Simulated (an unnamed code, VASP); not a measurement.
# Si2HCl (H-SiSi-Cl chair bilayer, AA): VASP beside the unnamed code

Aim: how closely do two programs agree when they are given the same cell, functional and k mesh? Of the first pair: The structure shown is the start of the unnamed-code relaxation below; VASP solves that cell, so the two are compared at the walk's first step.

Calculated with the unnamed code; plane waves, with VASP 6.6.1 beside it; r2SCAN with D4.

### Step 1. The structure

The cell holds 8 atoms: 2 Cl, 4 Si and 2 H. Its edges and angles: a = 3.663 Å, b = 3.663 Å, c = 53.580 Å, α = 90.0°, β = 90.0°, γ = 120.0°. Vacuum lies along c.

As a file:

```cif
data_structure
_symmetry_space_group_name_H-M 'P 1'
_symmetry_Int_Tables_number 1
_cell_length_a 3.6630
_cell_length_b 3.6630
_cell_length_c 53.5800
_cell_angle_alpha 90.000
_cell_angle_beta 90.000
_cell_angle_gamma 120.000
_cell_volume 622.60
loop_
_atom_site_label
_atom_site_type_symbol
_atom_site_fract_x
_atom_site_fract_y
_atom_site_fract_z
_atom_site_occupancy
Cl1 Cl 0.66667 0.33333 0.39474 1
Cl2 Cl 0.66667 0.33333 0.52520 1
Si3 Si 0.66667 0.33333 0.43449 1
Si4 Si 0.33333 0.66667 0.44830 1
Si5 Si 0.66667 0.33333 0.56495 1
Si6 Si 0.33333 0.66667 0.57876 1
H7 H 0.33333 0.66667 0.47480 1
H8 H 0.33333 0.66667 0.60526 1
```

### Step 2. The unnamed code: relaxation, r2SCAN with D4

The unnamed code runs on its default PAW (the set named soft_2) files.

The two programs are compared at the cell with which this relaxation starts, whose forces are those of its first step.

File input.yaml:

```yaml
crystal:
  lattice:
    - [3.663, 0.0, 0.0]
    - [-1.8315, 3.1722510541, 0.0]
    - [0.0, 0.0, 53.5799999988]
  atoms:
    - { symbol: Cl, position: [0.6666666667, 0.3333333333, 0.3947368421] }
    - { symbol: Si, position: [0.6666666667, 0.3333333333, 0.4344904815] }
    - { symbol: Si, position: [0.3333333333, 0.6666666667, 0.4483016051] }
    - { symbol: H, position: [0.3333333333, 0.6666666667, 0.4748040313] }
    - { symbol: Cl, position: [0.6666666667, 0.3333333333, 0.5251959687] }
    - { symbol: Si, position: [0.6666666667, 0.3333333333, 0.5649496081] }
    - { symbol: Si, position: [0.3333333333, 0.6666666667, 0.5787607316] }
    - { symbol: H, position: [0.3333333333, 0.6666666667, 0.6052631579] }
  periodic: [true, true, false]
kpoints:
  mp_grid: { grid: [12, 12, 1] }
hamiltonian:
  xc: r2scan
  dispersion: d4
scf:
  occupations: { method: fermi_dirac, width: 0.05 }
  convergence: { dr2_threshold: 1.0e-09 }
relax:
  f_tol: 0.004
  max_steps: 90
  cell: {}
output:
  write_potential: true
  write_density: true
  volumetric_format: npy
```

Started as:

```sh
> dft run input.yaml --threads 4 --pin off --max-ram 6144MiB --backend cpu --events-out ev --progress --plain --runs-dir out
```

Numbers of over 12 decimals in the logs are rounded to 6 here.

The log of the run:

```text
Warning: relax.cell: scf.convergence.dr2_threshold = 1e-9 eV is looser than the 1.76663463165e-10 eV advised for a relaxation that steers and ends on the stress (1e-10 eV for each atom of the cell: 8, times the square of relax.cell.stress_2d_tol = 0.05 N/m over 21.3 Å (the atoms' height at the walk's start and 5 Å past either face), 2.350e-2 GPa, over a crystal's default 0.05). What an SCF threshold leaves in a stress goes as its square root, and in the free energy as the threshold itself, and one threshold admits the most on a small cell: [figures from the program's tests cut] Set scf.convergence.dr2_threshold to 1.76663463165e-10 eV or tighter. [rest of the remark cut]
Engine: dft, aarch64-unknown-linux-gnu
Pseudopotentials: kind: paw
Pseudopotential: Cl, paw, valence charge 7, recommended cutoff 500 eV (meta_gga), Cl.paw
Pseudopotential: Si, paw, valence charge 4, recommended cutoff 500 eV (meta_gga), Si.paw
Pseudopotential: H, paw, valence charge 1, recommended cutoff 500 eV (meta_gga), H.paw
Functional definition: r2SCAN
  parameter k0 = 0.174
  parameter k1 = 0.065
  parameter a1 = 4.9479
  exchange = r2scan_x(k0 = k0, k1 = k1, a1 = a1)
  correlation = r2scan_c
Crystal: 8 atoms, lattice volume = 622.597 Å³
Basis set: ecut = 500 eV, 15939 PW (Γ), exchange–correlation on 108×108×1600 points (64 copies of the dense FFT grid, shifted against one another)
Bands: 24, of which v1, the nominal top of the filled ones, is band 16 counted from 1 (15 counted from 0)
Symmetry: 6 space group operations
Space group: P3m1 (ITA 156), of the structure as read, at distance tolerance 8.5e-5 Å
k-points: 19 of 144 (time reversal used)
Non-local potential: Cl, projectors of the file, l = 0: 2, l = 1: 2, l = 2: 2
Non-local potential: Si, projectors of the file, l = 0: 2, l = 1: 2, l = 2: 2
Non-local potential: H, projectors of the file, l = 0: 2, l = 1: 1
PAW form: soft (Blöchl's): semilocal exchange-correlation on the pseudo side does not see the compensation charge
PAW frozen core: Cl, regenerated for the run's functional (the file was generated under x = pbe(κ = 0.804, μ = 0.219515), c = pbe(β = 0.066725))
PAW frozen core: Si, regenerated for the run's functional (the file was generated under x = pbe(κ = 0.804, μ = 0.219515), c = pbe(β = 0.066725))
PAW one-centre angular grid: Cl, 302 points (default); XC on 160 Gauss nodes
PAW one-centre angular grid: Si, 302 points (default); XC on 160 Gauss nodes
PAW one-centre angular grid: H, 302 points (default); XC on 160 Gauss nodes
Initial density: superposition of atomic densities (neutral atoms: chi_scale 0, normalization atom), corrected by the library's trained network
Initial wavefunctions: pseudopotential atomic-orbital guess
Functional: x = r2scan, c = r2scan; τ floored in thin density (d = 2e-4 eV/Å³)
SCF iter   1: F=—  HF=-4757.917726 eV  |F-HF|=—  |Δ(HF+E_count)|=         —  Δρ=2.65e-3  dr2=6.99e-2  dr2_τ=7.42e-2  ethr=1.77e-3  ⟨swp⟩=13.8  Hψ=4237  notcnv=0  defer=12
preconditioner: auto → Resta (q_TF=auto, 1.664 Å⁻¹)  ε∞=1.8  [insulator: Δε(μ)=0.907 eV  Ē_g=8.931 eV  σ=0.050 eV  W_gap=1.00  n_scr=28 (ndim 8)  ℏωp=7.9 eV  f_vac=0.731  D(μ)=0.00/eV (n_scr^D=0)  ε∞_Penn≈1.8  vacuum switching on, ρ_ref=5.8e-3 e/Å³]
SCF iter   2: F=—  HF=-4757.922880 eV  |F-HF|=—  |Δ(HF+E_count)|=   5.15e-3  Δρ=1.43e-3  dr2=2.08e-2  dr2_τ=3.34e-4  ethr=2.19e-4  ⟨swp⟩=5.2  Hψ=1305  notcnv=0  defer=40
SCF iter   3: F=—  HF=-4757.921857 eV  |F-HF|=—  |Δ(HF+E_count)|=   1.02e-3  Δρ=8.42e-4  dr2=8.66e-3  dr2_τ=1.18e-4  ethr=6.50e-5  ⟨swp⟩=3.4  Hψ=923  notcnv=0  defer=41
SCF iter   4: F=—  HF=-4757.921464 eV  |F-HF|=—  |Δ(HF+E_count)|=   3.93e-4  Δρ=2.59e-4  dr2=6.43e-4  dr2_τ=4.68e-5  ethr=2.71e-5  ⟨swp⟩=3.5  Hψ=997  notcnv=0  defer=39
SCF iter   5: F=—  HF=-4757.921509 eV  |F-HF|=—  |Δ(HF+E_count)|=   4.46e-5  Δρ=8.34e-5  dr2=7.47e-5  dr2_τ=2.18e-6  ethr=2.01e-6  ⟨swp⟩=3.4  Hψ=931  notcnv=0  defer=39
SCF iter   6: F=—  HF=-4757.921538 eV  |F-HF|=—  |Δ(HF+E_count)|=   2.96e-5  Δρ=3.34e-5  dr2=2.47e-5  dr2_τ=4.67e-7  ethr=2.33e-7  ⟨swp⟩=2.3  Hψ=751  notcnv=0  defer=39
SCF iter   7: F=—  HF=-4757.921540 eV  |F-HF|=—  |Δ(HF+E_count)|=   1.89e-6  Δρ=1.46e-5  dr2=3.71e-6  dr2_τ=8.58e-8  ethr=7.73e-8  ⟨swp⟩=2.8  Hψ=681  notcnv=0  defer=39
SCF iter   8: F=—  HF=-4757.921541 eV  |F-HF|=—  |Δ(HF+E_count)|=   1.11e-6  Δρ=4.24e-6  dr2=1.52e-7  dr2_τ=3.37e-9  ethr=1.16e-8  ⟨swp⟩=2.9  Hψ=761  notcnv=0  defer=39
[...]
SCF iter   4: F=—  HF=-4758.608333 eV  |F-HF|=—  |Δ(HF+E_count)|=   1.03e-4  Δρ=2.61e-6  dr2=7.51e-8  dr2_τ=9.58e-9  ethr=2.59e-9  ⟨swp⟩=3.3  Hψ=1134  notcnv=0
SCF iter   5: F=—  HF=-4758.608337 eV  |F-HF|=—  |Δ(HF+E_count)|=   3.97e-6  Δρ=8.60e-7  dr2=2.23e-8  dr2_τ=3.96e-10  ethr=2.35e-10  ⟨swp⟩=2.9  Hψ=1029  notcnv=0  defer=4
SCF iter   6: F=—  HF=-4758.608337 eV  |F-HF|=—  |Δ(HF+E_count)|=   1.24e-7  Δρ=2.42e-7  dr2=1.66e-9  dr2_τ=5.02e-11  ethr=6.96e-11  ⟨swp⟩=2.6  Hψ=766  notcnv=0  defer=4
iter 7 met the thresholds in force, and the SCF goes on: an eigenvalue changes by 3.14 meV, over its tolerance of 1.10 meV (output.eigenvalues, Limitations)
SCF iter   7: F=-4758.608337 eV  HF=-4758.608337 eV  |F-HF|=2.72e-10  |Δ(HF+E_count)|=   7.57e-9  Δρ=8.71e-8  dr2=2.75e-10  dr2_τ=3.54e-12  ethr=3.13e-12  ⟨swp⟩=17.4  Hψ=4107  notcnv=0
iter 8 met the thresholds in force, and the SCF goes on: an eigenvalue changes by 3.64 meV, over its tolerance of 1.08 meV (output.eigenvalues, Limitations)
SCF iter   8: F=-4758.608337 eV  HF=-4758.608337 eV  |F-HF|=2.92e-10  |Δ(HF+E_count)|=  3.91e-11  Δρ=5.12e-8  dr2=1.13e-10  dr2_τ=2.02e-12  ethr=1.00e-12  ⟨swp⟩=6.6  Hψ=2608  notcnv=0
Mixer restart at iter 8: flushing history
SCF iter   9: F=-4758.608337 eV  HF=-4758.608337 eV  |F-HF|=1.33e-9  |Δ(HF+E_count)|=  7.27e-10  Δρ=1.55e-7  dr2=1.40e-9  dr2_τ=9.83e-12  ethr=1.00e-12  ⟨swp⟩=2.5  Hψ=729  notcnv=0  κ⁻¹=1.0e0(r=1)
SCF iter  10: F=-4758.608337 eV  HF=-4758.608337 eV  |F-HF|=3.46e-11  |Δ(HF+E_count)|=  2.90e-10  Δρ=1.62e-8  dr2=7.37e-12  dr2_τ=7.89e-14  ethr=1.00e-12  ⟨swp⟩=8.2  Hψ=2893  notcnv=0
SCF 7 converged in 10 iterations: F = -4758.608337 eV  dr2 = 7.37e-12
relax step   7: F+E_penalty+E_count = -4758.60833697 eV  Δ(F+E_penalty+E_count) = -1.798e-3 eV  max|allowed force component| = 7.102e-4 eV/Å  Δτ_max = 0.0000 Å  P = +0.012 N/m  Ω = 695.327 Å³  fix = [c, alpha, beta]  reactions: c +0.000 N/m  stress off target by 1.17e-2 N/m on what of the cell is left free  SCF on the basis re-selected at this cell (its energy is not comparable with the rows above)  (10 SCF iters)
basis re-selected at this cell: Δ(F+E_penalty+E_count) = -1.798e-3 eV, ΔP = +0.009 N/m vs the last step (what re-selecting the basis moved, of the pressure what is left beyond the Pulay correction that the steps carried, after the strain that the cell walked since its last selection, with what the two solves' SCF thresholds leave and, on support functions, any second-order correction that the steps lacked; it is no measure of the basis error at this ecutwfc). The dense FFT grid was sized anew with the basis: this SCF ran on 30×30×400 points, the steps before it on 27×27×400, so part of this shift can come from that change (see relax.cell in the input reference). [rest of the remark cut]
WARN: The output density's exchange-correlation potential varies sharply where the density is thin. Do not read a vacuum level from v_tot or v_xc, or from such a field of the output density. On a cell that repeats whose density bears no net charge and no dipole along the vacuum's axis use v_es (v_loc + v_h of the components); under efield.dipole_correction with no amplitude use v_es + v_field, which holds any externa [...]
SCF converged after 10 iterations
an eigenvalue changed by more than its tolerance at an iteration that met the thresholds in force, so the SCF went on 2 times, its first undamped step at iteration 8: the last check found none over its tolerance
Free energy (F): -4758.608337 eV
Harris-Foulkes:  -4758.608337 eV  (|F-HF|=3.46e-11)
Internal energy: -4758.608330 eV  (E = F + TS)
E sigma→0 (E₀):  -4758.608334 eV
Entropy (-TS):   -0.000007 eV (-0.001 meV/atom)
Fermi energy:    -4.561927 eV
--- Per-component energies (eV) ---
  E_band       = -368.156153
  E_kinetic    = 510.687197
  E_local      = -66993.144599  (includes V_loc(G=0)·N_el)
  E_nonlocal   = 159.442408
  E_hartree    = 33212.912155
  E_xc         = -431.265984
  E_vxc        = -493.218872  (∫ρ·V_xc dr)
  E_paw        = -3412.038840  (= ΣΔE_a)
  E_vpaw       = -1.833865  (= ΣTr[D̂ρ^β])
  E_aug_tail   = -0.000789  (compensation charges beyond the density's cutoff)
  E_vtau       = 24.087885  (kinetic-family band-sum trace: ∫τ·v_τ [+ j·A + Jᵃ·Aᵃ] dr)
  E_ewald      = 32195.834930
  E_disp       = -0.456262  (pairwise vdW)
  E_core_change = -0.578546  (= ΣΔE_core)
  E_smearing   = -0.000007  (= −TS)
  E_closure    = -0.000000  (closes the sum)
  Σ components = -4758.608337   (vs F -4758.608337, Δ=0.00e0)
--- Forces (eV/Å), atoms counted from 1 ---
  atom   1  Cl     0.00000000    -0.00000000    -0.00038935
  atom   2  Si    -0.00000000     0.00000000     0.00060685
  atom   3  Si     0.00000000    -0.00000000     0.00037828
  atom   4  H      0.00000000    -0.00000000    -0.00065606
  atom   5  Cl    -0.00000000     0.00000000    -0.00036587
  atom   6  Si     0.00000000     0.00000000     0.00070701
  atom   7  Si     0.00000000    -0.00000000     0.00021899
  atom   8  H      0.00000000    -0.00000000    -0.00052563
  max |Σ_I F_I| component: 2.58e-5 eV/Å
--- 2D stress c σ (N/m, compression-positive) ---
        0.011733      -0.000000       0.000000
       -0.000000       0.011733       0.000000
        0.000000       0.000000       0.000000
  P = ½ c Tr σ = 0.0117 N/m
--- Band table (eV; the first three rows and the last of 19) ---
  k-point 0: bands = [... 12 lower, -6.2240, -6.2240, -4.9892, -4.9892, -4.0677, -2.8557, -2.2360, -2.2360, ... 4 higher]
  k-point 1: bands = [... 12 lower, -6.7690, -6.3603, -5.5352, -5.1252, -3.7047, -2.4898, -2.2960, -1.9345, ... 4 higher]
  k-point 2: bands = [... 12 lower, -7.6555, -6.6637, -6.4252, -5.4277, -3.4719, -2.3147, -2.2527, -1.1607, ... 4 higher]
  k-point 18: bands = [... 12 lower, -8.7479, -8.5730, -7.4973, -7.3453, -2.3443, -1.5333, -0.9885, -0.6100, ... 4 higher]
  the weakly bound empty levels are not read free of the cell's end (no_gap_told)
--- Relaxed structure (6 steps of the walk, 6 accepted, 1 SCFs on fresh bases) ---
  F+E_penalty+E_count = -4758.60833697 eV   max|allowed force component| = 7.102e-4 eV/Å   (the final SCF, on the basis selected at the relaxed cell)
  cell:  # Å, volume = 695.3272 Å³
    - [3.871043, 0, 0]
    - [-1.935521, 3.352421, 0]
    - [0, 0, 53.5799999988]
  atoms:
    - { symbol: Cl, position: [0.666667, 0.333333, 0.399945] }
    - { symbol: Si, position: [0.666667, 0.333333, 0.438409] }
    - { symbol: Si, position: [0.333333, 0.666667, 0.452025] }
    - { symbol: H, position: [0.333333, 0.666667, 0.479893] }
    - { symbol: Cl, position: [0.666667, 0.333333, 0.521420] }
    - { symbol: Si, position: [0.666667, 0.333333, 0.559887] }
    - { symbol: Si, position: [0.333333, 0.666667, 0.573511] }
    - { symbol: H, position: [0.333333, 0.666667, 0.601413] }
```

Elapsed: 2.9 min, on 4 threads of Arm Neoverse V1, shared host; peak memory 2.1 GiB.

In the SCF lines HF is the Harris–Foulkes energy and dr2 the Hartree energy of the density residual, in eV; the loop may stop once dr2 is under the threshold and the program's other checks hold. Hψ counts applications of the Hamiltonian.

[end of part 1 of 2]

[Lines on the potential files, build, host, timing and source positions are cut from VASP's logs without a mark.]

[Logs are printed without paths, hosts, clocks, repeated set-up lines and the standing remarks that a program may print on its own settings, such as how far it seeks lower states.]

[Hosts, paths, dates, database ids (printed as entryN), source tags and the programs' standing remarks are cut or masked in the printed files.]

[VASP runs that did not converge can be left out without a line of their own.]
